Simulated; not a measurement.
Method: DFT PBE, scalar-relativistic, plane waves, PAW. All cells share a 420 eV cutoff and Γ-centred k meshes spaced about 0.3 Å⁻¹ or finer (0.25 for metals, 2π included). No spin polarisation.

Temperature and zero-point effects are left out.

Compare these two cells of AlMoW3, each relaxed at this level.

A.

```
CELL_PARAMETERS angstrom
3.26947 0.00000 0.00000
0.00000 3.26947 0.00000
0.00000 0.00000 8.17420
ATOMIC_POSITIONS crystal
Al 0.50000 0.50000 0.38500
Mo 0.50000 0.50000 0.72628
W 0.50000 0.50000 0.04166
W 0.00000 0.00000 0.20020
W 0.00000 0.00000 0.56873
```

B.

```
CELL_PARAMETERS angstrom
3.80348 0.00000 0.00000
0.00000 3.80348 0.00000
0.00000 0.00000 6.35942
ATOMIC_POSITIONS crystal
Al 0.50000 0.50000 0.81972
Mo 0.00000 0.00000 0.74001
W 0.00000 0.50000 0.43146
W 0.00000 0.00000 0.13904
W 0.50000 0.00000 0.43146
```

Task: Which would you expect to be lower, and how large is the difference?

Result: A is lower, by 0.32 eV/atom. A has space group P4mm (No. 99), 17.5 Å³/atom and no gap on its mesh; B has space group P4mm (No. 99), 18.4 Å³/atom and no gap. Counting all near atoms (those within 1.25 times the shortest distance at each site; a plus sign parts nearer from farther groups; a slash parts the counts of unlike sites), A has Al 10+4, Mo 6, W 6/13 and B has Al 4+8, Mo 9, W 5/8+2. The denser one is the lower, and pressure would at first widen the difference. Even the lower one lies +0.57 eV/atom against the reference forms of the elements (uncorrected), so neither is stable at this level. In A, around Al lie 9 W at 2.76–2.81 Å, 1 Mo at 2.79 Å and 4 Al at 3.27 Å; Mo is surrounded by 5 W at 2.58–2.65 Å, 1 Al at 2.79 Å and 4 Mo at 3.27 Å; around W on its first site lie 1 Mo at 2.58 Å, 4 W at 2.65 Å, 1 Al at 2.81 Å and 4 W at 3.27 Å; 2 more sites not described. In B, Al is surrounded by 4 Mo at 2.74 Å and 4 W at 3.12 Å; Mo has 1 W at 2.54 Å, 4 W at 2.73 Å and 4 Al at 2.74 Å; W on a site of symmetry 2mm has 6 W at 2.66–2.69 Å, 2 Mo at 2.73 Å and 2 Al at 3.12 Å; 1 more site not described. Both come from trial cells of a structure search, whose lowest cell (I4mm, 15.8 Å³/atom) lies 0.50 eV/atom below the lower of the two.

These runs have no spin–orbit coupling, which can matter for W. Trial moments fell under 0.15 μB along the way in P4mm; another start might hold them. With atoms moved at random, A (by 0.50 eV/atom) fell into a lower structure. B had no clear such test and can be a saddle point. Some types were kept out of the candidates beforehand, so the set may lack a known form.

Wall-clock times, where recorded: PBE single point (2 runs, 5 atoms), 39 to 42 s each on one thread; PBE cell relaxation (3 runs, 5 atoms), 2.6 to 11 min each on one thread; PBE phonon run, 11 min on 3 threads. They ran on Arm Neoverse N1. Launch command of the longest: `dft run input.yaml --threads 1 --pin off --max-ram 2560MiB --backend cpu --events-out ev --progress --plain --runs-dir out`. The times give a sense of scale, and aren't a controlled comparison. The hosts were shared, and the program was a development build.
